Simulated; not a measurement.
# Rb2HfI6: reading a single point

```xyz
9
Lattice="-0.0351 5.7499 5.5050 6.1259 -0.1890 5.6589 5.8775 5.6553 0.0595" Properties=species:S:1:pos:R:3 pbc="T T T"
I     2.9999    5.6513    5.6263
I     6.0885    2.6655    5.5204
I     9.0020    5.5830    5.4644
I     5.8621    8.5665    5.4190
I     5.9940    5.6722    2.8435
I     5.9768    5.4435    8.4503
Hf   11.8797    5.4069    5.7703
Rb    3.0246    2.8396    2.8354
Rb    8.8833    8.3431    8.3605
```

Single point with a composed functional ({exchange: r2scan, correlation: pbe}), no spin polarisation. Cutoff 500 eV, PAW datasets, 3×3×3 (shifted by 0, 0.5, 0.5 steps) k mesh, fermi-dirac filling (width 0.0231 eV).

(1) Describe some of the short contacts.

(2) What is the band gap?

(3) How is the charge shared?

(4) What is the character of the valence top and the conduction bottom?

(5) What does the stress say?

(6) Where is the largest force?

Origin: a cell with some sites substituted, so it need not be a known compound. Caveats: an odd or shifted mesh can miss the band edges, so this level's true gap may be smaller; no spin-orbit coupling, which can shift this gap by tenths of an eV.

Answers

(1) I–Hf at 2.74 Å: least valence density 0.44 e/Å³ and ELF 0.34 there. Rb–I at 3.88 Å: least valence density 0.04 e/Å³ and ELF 0.02 there, so no covalent bond. Both are smooth PAW fields, read partly inside the augmentation spheres.

(2) The gap on the k mesh is 2.46 eV; the mesh may miss the band edges, so the true gap of this level can be smaller.

(3) Bader charges in e: Rb +0.89, Hf +2.19, I -0.72 to -0.62. In the mean Hf gives up most and I takes most.

(4) Within 0.7 eV of the edges, the states project mainly on I p (98 %) below the gap and on Hf d (77 %) and I p (18 %) above it.

(5) The pressure is 0.0 GPa (compression positive), so with the atoms held at these fractions the cell is close to zero pressure; the forces are large, so a full relaxation may end otherwise. The principal stresses -1.7, 0.1, 1.5 GPa differ, so its shape would change too.

(6) The largest is on I1: 0.95 eV/Å, components (-0.93, 0.06, -0.17). It makes 9° with the line to a nearest neighbour, Hf7 at 3.16 Å, pointing towards it.

The run behind this (9 atoms in its input) needed 5.5 min of wall time on one thread (processor not recorded). The program was a development build.
